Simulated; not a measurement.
The cell is ZrSSe as a Janus 1T monolayer; cell and atoms were relaxed with r2SCAN. The sheet's in-plane cell has a = 3.751 Å, b = 3.751 Å (γ = 120.0°), and its outermost atoms lie 2.99 Å apart along the normal. Around Zr lie 3 S at 2.57 Å and 3 Se at 2.70 Å; around S lie 3 Zr at 2.57 Å; around Se lie 3 Zr at 2.70 Å.

```
Zr S Se
1.0
     3.75082    0.00000    0.00000
    -1.87541    3.24830    0.00000
     0.00000    0.00000   30.62549
Zr S Se
1 1 1
Direct
  0.00000 0.00000 0.29643
  0.33333 0.66667 0.34145
  0.66667 0.33333 0.24374
```
Periodic in the plane only; c spans the vacuum.

The questions ask for values computed with an electronic-structure code on this geometry. Simulation only: non-magnetic, and no claim that this is the phase found in nature.

**Question.** Is there a gap with PBE, and of what kind?

**Answer.** With PBE the valence top lies at Γ and the conduction bottom at M, 0.82 eV higher; the smallest vertical gap, at Γ, is 1.29 eV.

**Question.** Estimate the gap with LDA on 12×12×1.

**Answer.** With LDA the valence top lies at Γ and the conduction bottom at M, 0.72 eV higher; the smallest vertical gap, at Γ, is 1.20 eV. The gap differs by -0.10 eV from PBE's.

**Question.** Estimate the gap with PBE0 on 6×6×1.

**Answer.** PBE0 gives an indirect gap of 2.19 eV, from Γ to M; the least direct gap is 2.75 eV at Γ. The gap differs by +1.37 eV from PBE's.

**Question.** Order these levels by the gap that they give, smallest first.
A. PBE
B. r2SCANh
C. HSE06
D. LDA
E. PBE0
F. r2SCAN

**Answer.** D (0.72 eV), A (0.82 eV), F (1.13 eV), C (1.53 eV), B (1.63 eV), E (2.19 eV).

**Question.** What do these levels agree on?

**Answer.** r2SCAN covers 44 % of the step from PBE to HSE06. All these functionals give a gap of the same kind, indirect.

The meshes of the hybrids are coarse, so their gaps aren't converged to the digits shown.

Set aside, since their points miss a band edge that the other levels read or their mesh is too coarse: LC-ωPBE.

Timing: 10 timed runs behind this (inputs of 3 atoms) took 7.3 to 56 s of wall time each (median 15 s), on 2 threads of AMD EPYC 7R13 (Zen 3), plus one NVIDIA H100 GPU for 7 of the runs. Of these: LDA single point, 7.3 s on 2 threads; PBE band structure, 8.6 s on 2 threads; PBE relaxation, 13 s on one NVIDIA H100 GPU, with 2 threads; r2SCAN single point, 18 s on 2 threads; r2SCANh single point, 41 s on one NVIDIA H100 GPU, with 2 threads; HSE06 single point, 48 s on one NVIDIA H100 GPU, with 2 threads. This isn't a like-for-like benchmark. The hosts were shared with other jobs. The program was a development build.
